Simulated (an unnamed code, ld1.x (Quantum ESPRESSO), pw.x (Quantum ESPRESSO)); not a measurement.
## Equation-of-state test of one ultrasoft potential (copper)

copper (Cu), ultrasoft, made with ld1.x (Quantum ESPRESSO) 7.5 (PBE, scalar-relativistic). Core [Ar], reference 3d10 4s1 4p0. Waves: 4s (bound): rcut 2.30, rcutus 2.50 bohr; 4s channel at 4.25 Ry: rcut 2.30, rcutus 2.50 bohr; 4p (bound, empty): rcut 3.50, rcutus 4.25 bohr; 4p channel at 1.95 Ry: rcut 3.50, rcutus 4.25 bohr; 3d (bound): rcut 1.10, rcutus 1.60 bohr; 3d channel at 1.15 Ry: rcut 1.10, rcutus 1.60 bohr. Local part: all-electron potential smoothed inside 1.40 bohr (lloc = -2). Core correction: none. Augmentation charge: PSQ, inside the norm-conserving radii.

Crystal test: bcc Cu in pw.x 7.5, no spin, 16³ k-points, Fermi–Dirac smearing 0.01 Ry, cutoffs 85/680 Ry. The reference is all-electron LAPW (unnamed code) with the same functional, mesh and smearing; V0 and B0 come from Birch–Murnaghan fits to the pressures at five volumes. Errors are pseudo minus all-electron; Δ is the rms difference of the E(V) curves that follow from these fits, minima aligned, over ±6 % about the mean V0. Mesh and smearing are coarse, so the numbers serve the comparison and aren't converged zero-temperature values; the lattice is a test structure that the element need not adopt.

| V (Å³/atom) | P all-electron (GPa) | P pseudo (GPa) |
| --- | --- | --- |
| 11.418 | 7.97 | 13.51 |
| 11.719 | 3.63 | 7.78 |
| 12.019 | -0.10 | 3.16 |
| 12.319 | -3.30 | -0.52 |
| 12.620 | -6.04 | -3.36 |

All-electron: a0 = 2.885 Å (V0 = 12.01 Å³/atom), B0 = 138.4 GPa.

Pseudopotential: mean pressure error (GPa): +3.68; a0 (Å): 2.906; a0 error (%): +0.73; B0 error (%): -0.9; Δ (meV/atom): 8.7. The largest radius (4.25 bohr) exceeds half the bond length (2.36 bohr), so the spheres overlap, which is one possible source of error among others. This is a poor potential for the solid.

Question: At the middle volume, how do free energy and pressure move when the wave cutoff is lowered (ecutrho held at 680 Ry)?

Answer:

| cutoff (Ry) | shift of F (meV/atom) | shift of P (GPa) |
| --- | --- | --- |
| 38 | +498.7 | -34.24 |
| 51 | +61.2 | -0.87 |
| 68 | +7.5 | -1.00 |

The run at the middle volume (145 k-points, 23 iterations) took about 81 s on one core of a shared host (Neoverse-V1, 32 threads, 247 GiB, load 34).
